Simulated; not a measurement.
# Structure relaxation of Nb₂InC

Method: DFT PBE, scalar-relativistic, plane waves, PAW. Cutoff 420 eV, Γ-centred k mesh, Gaussian smearing, no spin polarisation in the final step.

The start puts Nb₂InC on the sites of a reported CaFeO2 cell (P4/mmm, No. 123), with C in place of Ca, In in place of Fe, Nb in place of O, at a guessed volume.

```
Nb In C
1.0
     4.15299    0.00000    0.00000
     0.00000    4.15299    0.00000
     0.00000    0.00000    3.58038
Nb In C
2 1 1
Direct
  0.50000 0.00000 0.00000
  0.00000 0.50000 0.00000
  0.00000 0.00000 0.00000
  0.50000 0.50000 0.50000
```

Cell and atoms relax at zero pressure; the relaxation can't lower the symmetry of the start. After a coarse first stage the cell is made exact in the group found at 0.06 Å.

Energies over the elements count from the elements' standard structures at the same level, with no empirical corrections.

(1) What does it relax into?

(2) What are its volume, energy, density and gap?

Results:

(1) It keeps P4/mmm (No. 123), but not the shape of the type it started on. Conventional cell: a = 5.207 Å, c = 2.685 Å. Nb is coordinated by 2 In at 2.60 Å, 2 Nb at 2.69 Å and 4 C at 2.93 Å; around In lie 4 Nb at 2.60 Å and 2 In at 2.69 Å; around C lie 2 C at 2.69 Å and 8 Nb at 2.93 Å.

```
Nb In C
1.0
     5.20699    0.00000    0.00000
     0.00000    5.20699    0.00000
     0.00000    0.00000    2.68531
Nb In C
2 1 1
Direct
  0.50000 0.00000 0.00000
  0.00000 0.50000 0.00000
  0.00000 0.00000 0.00000
  0.50000 0.50000 0.50000
```

(2) The volume per atom is 18.20 Å³, the density is 7.13 g/cm³ and the energy over the elements is 1.84 eV/atom. The gap on the 10×10×18 mesh is 0 eV (a metal).

The final run used a 10×10×18 mesh on its 4-atom cell and 0.10 eV smearing. For metals, differences of a few meV/atom aren't resolved. A structure relaxed within its symmetry needn't be a true minimum.

Cost: 3 runs of about 4.9 core-minutes in all, on Arm Neoverse N1 (shared hosts).